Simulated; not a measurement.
# How the conductance of CoSi2/AlP/CoSi2 changes with thickness, part 3 of 6

How fast does the current through CoSi2/AlP/CoSi2 fall with each added layer? Both electrodes are CoSi2 fluorite(111); the barrier is AlP zinc blende(111) (whole bilayers). In the first transport cell, after relaxation, the nearest pair of electrode and barrier is Si–P at 2.30 Å, along the normal, at the lower face and Si–Al at 2.52 Å, along the normal, at the upper one. All share a net of side 3.79 Å, which strains the lower electrode by +0.0 % and the barrier by -2.7 %, against typed lattice constants near PBE's. The first steps treat the bulk electrodes alone.

PBE DFT, plane waves, PAW files (the session's first sound run).

So far. Step 3 (Relaxation): The largest force component on a free atom ends at 0.028 eV/Å. The work functions of the outer faces are 5.47 and 4.95 eV.

### Step 4. Transmission over a wide range of energy

This step: PBE DFT, plane waves, PAW files; ballistic transmission by layer matching between semi-infinite leads.

System of this step: CoSi2/AlP/CoSi2. The cell holds 58 atoms: 18 Co, 34 Si, 3 P and 3 Al. Its edges and angles: a = 3.790 Å, b = 3.790 Å, c = 77.098 Å, α = 90.0°, β = 90.0°, γ = 120.0°. Regions: left electrode, 26 atoms (9 Co and 17 Si); barrier, 6 atoms (3 P and 3 Al); right electrode, 26 atoms (17 Si and 9 Co). Vacuum lies along c.

The relaxed core is set between ideal electrode layers (this cell holds 6 atomic planes between the electrodes; where that differs from the relaxed slab, whole periods were copied in or cut out without a new relaxation), which the solver continues as semi-infinite leads. A wide energy window on a coarse mesh (12×12) shows where the Fermi level lies against the barrier's bands; the projected density of states shows how far the metals' states reach in.

File input.yaml:

```yaml
crystal:
  lattice:
    - [3.79, 0.0, 0.0]
    - [-1.895, 3.2822362803, 0.0]
    - [0.0, 0.0, 77.0982759398]
  atoms:
    - { symbol: Co, position: [0.66666667, 0.33333333, 0.0907932105] }
    - { symbol: Si, position: [0.0, 0.0, 0.1007937258] }
    - { symbol: Si, position: [0.66666667, 0.33333333, 0.1208926602] }
    - { symbol: Co, position: [0.0, 0.0, 0.1308931754] }
    - { symbol: Si, position: [0.33333333, 0.66666667, 0.1408936907] }
    - { symbol: Si, position: [0.0, 0.0, 0.1609926251] }
    - { symbol: Co, position: [0.33333333, 0.66666667, 0.1709931403] }
    - { symbol: Si, position: [0.66666667, 0.33333333, 0.1809936555] }
    - { symbol: Si, position: [0.33333333, 0.66666667, 0.20109259] }
    - { symbol: Co, position: [0.66666667, 0.33333333, 0.2110931052] }
    - { symbol: Si, position: [0.0, 0.0, 0.2210936204] }
    - { symbol: Si, position: [0.66666667, 0.33333333, 0.2411925548] }
    - { symbol: Co, position: [0.0, 0.0, 0.2511930701] }
    - { symbol: Si, position: [0.33333333, 0.66666667, 0.2611935853] }
    - { symbol: Si, position: [0.0, 0.0, 0.2812925197] }
    - { symbol: Co, position: [0.33333333, 0.66666667, 0.291293035] }
    - { symbol: Si, position: [0.66666667, 0.33333333, 0.3012935502] }
    - { symbol: Si, position: [0.33333333, 0.66666667, 0.3213924846] }
    - { symbol: Co, position: [0.66666667, 0.33333333, 0.3313929998] }
    - { symbol: Si, position: [0.0, 0.0, 0.3413935151] }
    - { symbol: Si, position: [0.66666667, 0.33333333, 0.3614924495] }
    - { symbol: Co, position: [0.0, 0.0, 0.3714929647] }
    - { symbol: Si, position: [0.33333333, 0.66666667, 0.3814934799] }
    - { symbol: Si, position: [0.0, 0.0, 0.4015924144] }
    - { symbol: Co, position: [0.33333333, 0.66666667, 0.4115929296] }
    - { symbol: Si, position: [0.66666667, 0.33333333, 0.423530709] }
    - { symbol: P, position: [0.66666667, 0.33333333, 0.4533435529] }
    - { symbol: Al, position: [0.0, 0.0, 0.4643082038] }
    - { symbol: P, position: [0.0, 0.0, 0.4952530822] }
    - { symbol: Al, position: [0.33333333, 0.66666667, 0.5061861919] }
    - { symbol: P, position: [0.33333333, 0.66666667, 0.5371053996] }
    - { symbol: Al, position: [0.66666667, 0.33333333, 0.5479584706] }
    - { symbol: Si, position: [0.66666667, 0.33333333, 0.5806844482] }
    - { symbol: Co, position: [0.0, 0.0, 0.5884070704] }
    - { symbol: Si, position: [0.33333333, 0.66666667, 0.5984075856] }
    - { symbol: Si, position: [0.0, 0.0, 0.6185065201] }
    - { symbol: Co, position: [0.33333333, 0.66666667, 0.6285070353] }
    - { symbol: Si, position: [0.66666667, 0.33333333, 0.6385075505] }
    - { symbol: Si, position: [0.33333333, 0.66666667, 0.6586064849] }
    - { symbol: Co, position: [0.66666667, 0.33333333, 0.6686070002] }
    - { symbol: Si, position: [0.0, 0.0, 0.6786075154] }
    - { symbol: Si, position: [0.66666667, 0.33333333, 0.6987064498] }
    - { symbol: Co, position: [0.0, 0.0, 0.708706965] }
    - { symbol: Si, position: [0.33333333, 0.66666667, 0.7187074803] }
    - { symbol: Si, position: [0.0, 0.0, 0.7388064147] }
    - { symbol: Co, position: [0.33333333, 0.66666667, 0.7488069299] }
    - { symbol: Si, position: [0.66666667, 0.33333333, 0.7588074452] }
    - { symbol: Si, position: [0.33333333, 0.66666667, 0.7789063796] }
    - { symbol: Co, position: [0.66666667, 0.33333333, 0.7889068948] }
    - { symbol: Si, position: [0.0, 0.0, 0.79890741] }
    - { symbol: Si, position: [0.66666667, 0.33333333, 0.8190063445] }
    - { symbol: Co, position: [0.0, 0.0, 0.8290068597] }
    - { symbol: Si, position: [0.33333333, 0.66666667, 0.8390073749] }
    - { symbol: Si, position: [0.0, 0.0, 0.8591063093] }
    - { symbol: Co, position: [0.33333333, 0.66666667, 0.8691068246] }
    - { symbol: Si, position: [0.66666667, 0.33333333, 0.8791073398] }
    - { symbol: Si, position: [0.33333333, 0.66666667, 0.8992062742] }
    - { symbol: Co, position: [0.66666667, 0.33333333, 0.9092067895] }
kpoints:
  mp_grid: { grid: [8, 8, 1] }
scf:
  occupations: { method: fermi_dirac, width: 0.1 }
  max_iter: 150
hamiltonian:
  xc: pbe
output:
  transmission:
    kmesh: [12, 12]
    e_range: [-3, 3]
    de: 0.1
    leads: [[11, 14], [44, 47]]
  dos: { projected: true, e_range: [-6, 5], de: 0.05 }
  write_potential: true
  write_density: true
  volumetric_format: npy
  elf: true
```

Command:

```bash
> dft run input.yaml --threads 8 --pin off --max-ram 24576MiB --backend cpu --events-out ev --progress --plain --runs-dir out
```

Numbers of over 12 decimals in the logs are rounded to 6 here.

The program printed:

```text
[...]
Crystal: 58 atoms, lattice volume = 959.078 Å³
Basis set: ecut = 420 eV, 18773 PW (Γ)
Bands: 291, of which v1, the nominal top of the filled ones, is band 233 counted from 1 (232 counted from 0)
Symmetry: 6 space group operations
[...]
k-points: 10 of 64 (time reversal used)
[...]
SCF iter   1: F=—  HF=-117790.446040 eV  |F-HF|=—  |Δ(HF+E_count)|=         —  Δρ=9.85e-3  dr2=2.97e1  ethr=1.77e-3  ⟨swp⟩=8.5  Hψ=15025  notcnv=0  defer=111
[...]
SCF iter  12: F=-117790.328626 eV  HF=-117790.328626 eV  |F-HF|=2.72e-8  |Δ(HF+E_count)|=   5.03e-8  Δρ=2.05e-6  dr2=7.22e-8  ethr=2.15e-11  ⟨swp⟩=17.6  Hψ=12457  notcnv=0
SCF 1 converged in 12 iterations: F = -117790.328626 eV  dr2 = 7.22e-8
[...]
transmission: 149 of 1463 steps passed
transmission: 303 of 1463 steps passed
[...]
transmission: 1463 of 1463 steps passed
WARN: The output density's exchange-correlation potential varies sharply where the density is thin. Do not read a vacuum level from v_tot or v_xc, or from such a field of the output density. On a cell that repeats whose density bears no net charge and no dipole along the vacuum's axis use v_es (v_loc + v_h of the components); under efield.dipole_correction with no amplitude use v_es + v_field, which holds any externa [...]
SCF converged after 12 iterations
Free energy (F): -117790.328626 eV
[...]
Internal energy: -117789.538789 eV  (E = F + TS)
E sigma→0 (E₀):  -117789.933707 eV
Entropy (-TS):   -0.789838 eV (-13.618 meV/atom)
Fermi energy:    8.978501 eV
[...]
--- Band table (eV; the first three rows and the last of 10) ---
  k-point 0: bands = [... 229 lower, 10.5262, 10.5262, 10.8529, 10.8687, 10.9557, 10.9618, 10.9618, 11.0345, ... 54 higher]
  k-point 1: bands = [... 229 lower, 10.0331, 10.2073, 10.2497, 10.2720, 10.4177, 10.4793, 10.5170, 10.5253, ... 54 higher]
  k-point 2: bands = [... 229 lower, 9.2142, 9.2750, 9.4716, 9.5514, 9.5880, 9.7353, 9.8410, 9.8962, ... 54 higher]
  k-point 9: bands = [... 229 lower, 8.3827, 8.3998, 8.4270, 8.4279, 8.4584, 8.4629, 8.4818, 8.4931, ... 54 higher]
--- Transmission ---
  basis      : 109 plane waves across, 77 finite elements along
  points     : 19, standing for a mesh of 12 x 12
  energies   : 61 from -3.000000 to 3.000000 eV about the Fermi level, 0.100000 eV apart; the leads are filled to 0.000000 eV, and channels, transmission and decay are at 0.000000 eV
  crystal 0  : Si2Co1, at the sites [11, 14], period 3.0916 Å, over 25.76 Å; its Hamiltonian steps by up to 6.2 meV
    offset         : up to 0.0000 Å between an atom of the period and one for which it stands
    channels       : 1.270833e0 a spin
    conductance    : none, the energies end too early or step too widely for 300 K: set another output.transmission.e_range or a lower de, or, where they end at an eighth of basis.ecutwfc, a higher one
    slowest decay  : 0.1544 /Å at (0.4167, 0.0833)
[...]
channels       : 1.270833e0 a spin
[...]
slowest decay  : 0.1536 /Å at (0.4167, 0.0833)
  junction   : crystal 0 to crystal 1, 20.91 to 56.19 Å
    transmission   : 1.335159e-2 a spin
[...]
```

Run time: 4 min. Hardware: 8 threads of Arm Neoverse V2, shared host; peak memory 10 GiB; 30 min of CPU time.

The column dr2 measures how far the density is from self-consistency, as an energy; F and HF (Harris–Foulkes) agree once it is small.

This step gave:

- free energy: -117790.3286 eV
- Fermi energy: 8.979 eV
- level to which the leads are filled: 0 eV from the Fermi level
- transmission at the Fermi level (a spin, zone mean): 0.01335
- channels of the lower lead: 1.271
- channels of the upper lead: 1.271
- potential step in the lower lead: 6.2 meV
- potential step in the upper lead: 4.6 meV

One spin. The transmission, zone mean by energy, zero at the Fermi level:

| energy (eV) | transmission, zone mean |
| --- | --- |
| -3.00 | 0.395 |
| -2.90 | 0.577 |
| -2.70 | 0.318 |
| -2.40 | 0.209 |
| -2.30 | 0.272 |
| -2.10 | 0.268 |
| -1.90 | 0.227 |
| -1.60 | 0.114 |
| -1.30 | 0.0169 |
| -1.00 | 0.0265 |
| -0.70 | 0.0315 |
| -0.40 | 0.0274 |
| -0.10 | 0.0152 |
| 0.00 | 0.0134 |
| 0.10 | 0.0118 |
| 0.40 | 0.0112 |
| 0.70 | 0.00931 |
| 1.00 | 0.00930 |
| 1.30 | 0.00814 |
| 1.60 | 0.0230 |
| 1.90 | 0.198 |
| 2.10 | 0.289 |
| 2.40 | 0.690 |
| 2.70 | 0.623 |
| 3.00 | 0.453 |

One spin. Open channels, zone mean against energy, zero at the Fermi level:

| energy (eV) | lower lead | upper lead |
| --- | --- | --- |
| -3.00 | 1.52 | 1.52 |
| -2.80 | 1.31 | 1.31 |
| -2.60 | 1.31 | 1.31 |
| -2.40 | 1.27 | 1.27 |
| -2.20 | 1.56 | 1.56 |
| -2.00 | 1.49 | 1.49 |
| -1.80 | 2.04 | 2.04 |
| -1.60 | 2.19 | 2.19 |
| -1.30 | 1.51 | 1.51 |
| -1.10 | 1.76 | 1.76 |
| -0.90 | 1.55 | 1.55 |
| -0.70 | 1.88 | 1.88 |
| -0.50 | 1.84 | 1.84 |
| -0.30 | 1.65 | 1.65 |
| -0.10 | 1.35 | 1.35 |
| 0.00 | 1.27 | 1.27 |
| 0.10 | 1.23 | 1.23 |
| 0.30 | 1.02 | 1.02 |
| 0.50 | 0.979 | 0.979 |
| 0.70 | 0.896 | 0.896 |
| 0.90 | 0.597 | 0.597 |
| 1.10 | 0.556 | 0.556 |
| 1.30 | 0.639 | 0.639 |
| 1.60 | 0.618 | 0.618 |
| 1.80 | 0.882 | 0.882 |
| 2.00 | 1.30 | 1.30 |
| 2.20 | 1.63 | 1.63 |
| 2.40 | 2.09 | 2.09 |
| 2.60 | 1.67 | 1.67 |
| 2.80 | 1.23 | 1.23 |
| 3.00 | 0.833 | 0.833 |

Transmission over k1 and k2. At 0.0000 eV from the Fermi level.

Ten even steps from '_' (0.0000) to '@' (0.0686):
```
__==..____..==__________
__..----__----..________
..__----....----__..____
______..++++++..________
__..--..++####++..--..__
__==----++##@@##++----==
____..--..++####++..--..
__________..++++++..____
..____..__----....----__
__________..----__----..
____________==..____..==
______..__________..____
```
Columns: k1 (b1) from -0.5 to 0.417; rows upwards: k2 (b2) from -0.5 to 0.417.

Open channels of the lower lead over k1 and k2. At 0.0000 eV from the Fermi level.

Values, 12 rows by 12 columns:
```
0.00 1.00 1.00 1.00 1.00 1.00 1.00 0.00 0.00 0.00 0.00 0.00
1.00 1.00 2.00 2.00 1.00 2.00 2.00 1.00 1.00 0.00 0.00 0.00
1.00 1.00 2.00 2.00 2.00 2.00 2.00 2.00 1.00 1.00 0.00 0.00
1.00 1.00 1.00 2.00 3.00 3.00 3.00 2.00 1.00 1.00 1.00 0.00
0.00 1.00 2.00 2.00 3.00 3.00 3.00 3.00 2.00 2.00 1.00 0.00
0.00 1.00 2.00 2.00 3.00 3.00 3.00 3.00 3.00 2.00 2.00 1.00
0.00 0.00 1.00 2.00 2.00 3.00 3.00 3.00 3.00 2.00 2.00 1.00
1.00 0.00 1.00 1.00 1.00 2.00 3.00 3.00 3.00 2.00 1.00 1.00
1.00 0.00 0.00 1.00 1.00 2.00 2.00 2.00 2.00 2.00 2.00 1.00
1.00 0.00 0.00 0.00 1.00 1.00 2.00 2.00 1.00 2.00 2.00 1.00
0.00 0.00 0.00 0.00 0.00 0.00 1.00 1.00 1.00 1.00 1.00 1.00
0.00 0.00 1.00 1.00 1.00 0.00 0.00 0.00 1.00 1.00 1.00 0.00
```
Columns: k1 (b1) from -0.5 to 0.417; rows upwards: k2 (b2) from -0.5 to 0.417.

Projected DOS an atom over height of the atomic layer and energy from the Fermi level. Layers: Co Si Si Co Si Si Co Si Si Co Si Si Co Si Si Co Si Si Co Si Si Co Si Si Co Si P Al P Al P Al Si Co Si Si Co Si Si Co Si Si Co Si Si Co Si Si Co Si Si Co Si Si Co Si Si Co; projections on atoms miss part of the total, and the computed bands can run out at the top of the range; a column is the mean of 4 neighbouring layers, the last of those left over.

Ten even steps from '0' (0.05 states/eV) to '9' (2.84 states/eV), each cell a mean:
```
000000000000000
111111111111110
011221111222110
110000110000011
111011111011111
211111111111112
100100000000101
100000000000001
000000000000001
100000001000002
311111201111115
622321202322319
622422403422437
544844324844843
222321222322322
211211221211212
211212221211222
233333212333331
112221101222210
011111001111110
000000010000000
000000120000000
```
Columns: height of the atomic layer (Å) from 8.55 to 69.7 (not evenly spaced); rows upwards: energy from the Fermi level (eV) from -6 to 5.

Valence density in the ca plane at fractional y = 0.333, with atoms of Co and Si and P and Al within 0.2 Å of it. It is the smooth field of the valence electrons, not physical close to the nuclei.

Ten steps, logarithmic in the rise over the least value, from '0' (0 e/Å³) to '9' (33 e/Å³), each cell a mean:
```
00000000000000000012111111111100001111111111
00000000000000000245421111111000000111111113
00000000000000000379842110011000000111011125
00000000000000000389842110011000000111011125
00000000000000000256521111111000000111111113
00000000000000000012211111111100000111111111
00000000000000000001111111111111111111111111
00000000000000000000111001111111111111100011
00000000000000000000111001111111111111100011
00000000000000000001111111111111111111111111
```
Columns run along c (16.0 Å, from fractional 0.00 to 0.21 of the cell), rows up along a (3.8 Å). Atoms in or near the plane, at fractional coordinates: Co at (0.09, 0.67), Si at (0.12, 0.67), Si at (0.18, 0.67).

Electrostatic potential energy in the ca plane at fractional y = 0.333, with atoms of Co and Si and P and Al within 0.2 Å of it. With pseudopotentials it is smooth inside the atoms' cores, unlike the true potential.

Ten even steps from '0' (-40 eV) to '9' (12 eV), each cell a mean:
```
89999999999999999877899987788999999988788998
48999999999999998666679862248999999873137884
16999999999999997677668730016899999840004861
06999999999999997678668730006899999840004861
47999999999999998666678852147999999863136884
89999999999999999877789987778999999987678998
88999999988999999999999999988899999999999999
88899998888899998899999999988888988889999888
88899998888899998899999999988888888889999888
88999999888999999999999999988899998899999999
```
Columns run along c (16.0 Å, from fractional 0.46 to 0.67 of the cell; values clipped at the 3rd and 97th percentile), rows up along a (3.8 Å). Atoms in or near the plane, at fractional coordinates: Al at (0.55, 0.67), Si at (0.58, 0.67), Si at (0.64, 0.67).

ELF in the ca plane at fractional y = 0.333, with atoms of Co and Si and P and Al within 0.2 Å of it. It is the smooth field of the valence electrons, not physical close to the nuclei.

Values, 6 rows by 16 columns, each cell a mean:
```
0.31 0.55 0.61 0.41 0.19 0.35 0.66 0.56 0.64 0.82 0.52 0.13 0.38 0.30 0.13 0.53
0.44 0.54 0.34 0.28 0.03 0.19 0.40 0.54 0.74 0.24 0.48 0.03 0.05 0.05 0.04 0.21
0.36 0.55 0.42 0.32 0.05 0.23 0.50 0.54 0.74 0.44 0.50 0.04 0.10 0.09 0.06 0.31
0.38 0.50 0.59 0.45 0.30 0.41 0.60 0.51 0.52 0.82 0.49 0.21 0.55 0.44 0.19 0.60
0.53 0.33 0.32 0.53 0.60 0.54 0.32 0.24 0.13 0.43 0.30 0.48 0.86 0.72 0.34 0.65
0.52 0.37 0.38 0.51 0.54 0.53 0.39 0.31 0.21 0.58 0.36 0.42 0.81 0.67 0.30 0.66
```
Columns run along c (16.0 Å, from fractional 0.33 to 0.54 of the cell), rows up along a (3.8 Å). Atoms in or near the plane, at fractional coordinates: Si at (0.36, 0.67), Si at (0.42, 0.67), P at (0.45, 0.67).

At the Fermi level the transmission is 0.013, as a zone mean for one spin on this coarse mesh. At the Fermi level the layers of this cell's barrier hold from 0.026 to 0.16 states an eV and atom. In the worse lead the potential repeats within 6.2 meV, which the program lets pass.

(Part 3 of 6 ends here.)

[Logs are printed without paths, hosts, clocks, repeated set-up lines and the standing remarks that a program may print on its own settings, such as how far it seeks lower states.]

[Hosts, paths, dates, database ids (printed as entryN), source tags and the programs' standing remarks are cut or masked in the printed files.]
